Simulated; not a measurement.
**An added Li started as a split pair with a F atom in rocksalt LiF, 65 atoms, charge +1**

All numbers come from an electronic-structure code (PAW, plane waves, no spin–orbit coupling) at the single k point (¼, ¼, ¼) without its symmetry partners. The atoms were relaxed with PBEsol in a fixed cell; other functionals are single points on those atoms unless said otherwise. The valence top and gap of the host come from its small cell on a dense mesh, with the band extrema sought between the mesh points, lined up by the mean potential, PBEsol gap 9.05 eV, HSE06 gap 11.54 eV. The charge correction uses an assumed dielectric constant of 9.0.

Cell: a = 8.015 Å, b = 8.015 Å, c = 8.015 Å, α = 90.00°, β = 90.00°, γ = 90.00°.

Nearest atoms after relaxation, from the placed atom (for vacancies from the middle of the vacant sites): F at 1.73 Å, F at 1.73 Å, F at 1.74 Å, F at 1.74 Å, Li at 2.13 Å, Li at 2.13 Å, Li at 2.13 Å, Li at 2.13 Å.

Chemical potentials μ are those of reference phases of the elements at zero temperature by the same functional (the usual solids, diamond for C, grey Sn, and the molecules H2, N2, O2, F2, Cl2, Br2 and S8).

```tsv
functional	E(defect) − E(host) − Σ nμ + q·E_VBM (eV)	monopole (eV)	alignment (eV)	formation energy at E_F = VBM (eV)	moment (μB)	wall time, shared host
PBEsol	-4.41	0.28	-0.07	-4.20	0 (no spin)	9 s on NVIDIA GB300 (relaxation)
```

Problem. Estimate the formation energy and moment that HSE06 gives on these atoms.

Solution. -5.81 eV at E_F = VBM (-6.03 eV before the monopole term 0.28 eV and the alignment -0.06 eV), moment 0 (no spin).

Problem. How does the monopole term follow by hand for this cubic cell?

Solution. q²·α·e²/(4πε₀)/(2εL) with the Madelung constant α = 2.837 and e²/4πε₀ = 14.40 eV·Å: 1 × 2.837 × 14.40 / (2 × 9.0 × 8.015) = 0.28 eV.

HSE06 one-electron levels near the gap (the ten most localised at most), from the host's valence top, not corrected for the charge's images:

| level (eV) | spin | filling | atoms sharing it | element of the atom with most weight |
| --- | --- | --- | --- | --- |
| 0.14 | both | 2.00 | 28.6 | spread |
| 0.14 | both | 2.00 | 28.6 | spread |

All elements are taken at their own reference at once; growth conditions shift these energies, within the limits that competing phases set.

One k point and a cell of this size can leave errors of several tenths of an eV in such numbers.
